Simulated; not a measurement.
Structure relaxation of MoBr3

The calculation used an electronic-structure code, DFT r2SCAN, scalar-relativistic, plane waves, PAW. Cutoff 500 eV, Γ-centred k mesh, Gaussian smearing, collinear spin, first started from parallel moments.

The start puts MoBr3 on the A15 structure type (Pm-3n, No. 223), with Mo in place of Si, Br in place of Cr, at a guessed volume.

```yaml
crystal:
  lattice:
    - [6.71114, 0.00000, 0.00000]
    - [0.00000, 6.71114, 0.00000]
    - [0.00000, 0.00000, 6.71114]
  atoms:
    - { symbol: Mo, position: [0.00000, 0.00000, 0.00000] }
    - { symbol: Mo, position: [0.50000, 0.50000, 0.50000] }
    - { symbol: Br, position: [0.00000, 0.50000, 0.25000] }
    - { symbol: Br, position: [0.00000, 0.50000, 0.75000] }
    - { symbol: Br, position: [0.25000, 0.00000, 0.50000] }
    - { symbol: Br, position: [0.75000, 0.00000, 0.50000] }
    - { symbol: Br, position: [0.50000, 0.75000, 0.00000] }
    - { symbol: Br, position: [0.50000, 0.25000, 0.00000] }
```

Steps on the 4×4×4 mesh (8 atoms). 6 of 6 steps are shown, and the free energy counts from the last. Trial steps that were taken back and renewals of the plane-wave basis can be among the rows.

```tsv
step	ΔF (meV/atom)	V (Å³/atom)	P (GPa)
1	409.9	37.78	-6.35
2	200.2	32.52	-6.15
3	39.4	27.68	-3.89
4	7.1	23.51	2.54
5	-1.6	24.81	-0.19
6	0.0	24.81	-0.20
```

A final relaxation ran on a 6×6×6 mesh. The relaxed crystal, Pm-3n (No. 223):

Space group Pm-3n (No. 223). a = 5.833 Å, b = 5.833 Å, c = 5.833 Å, α = 90.00°, β = 90.00°, γ = 90.00°
```
atom site symmetry x y z
  Mo    2a m-3.  0.0000  0.0000  0.0000
  Br    6c     -4m.2  0.0000  0.5000  0.2500
```

- Volume per atom: 24.81 Å³
- Density: 5.62 g/cm³
- Energy over the elements: 0.48 eV/atom
- Gap on the 6×6×6 mesh: 0 eV (a metal)
- Net moment per atom: 0.99 μB
- Largest site moment: 3.70 μB

Formation energies are uncorrected and refer to the elements' standard structures at the same level.

The final run used a 6×6×6 mesh on its 8-atom cell and 0.10 eV smearing. The k mesh leaves about 4 meV/atom of noise in metals. The magnetic state reached may not be the lowest.

A structure relaxed within its symmetry needn't be a true minimum.

Cost: 3 runs of about 4.9 core-minutes in all, on Intel Xeon 6975P-C (Granite Rapids) (shared hosts).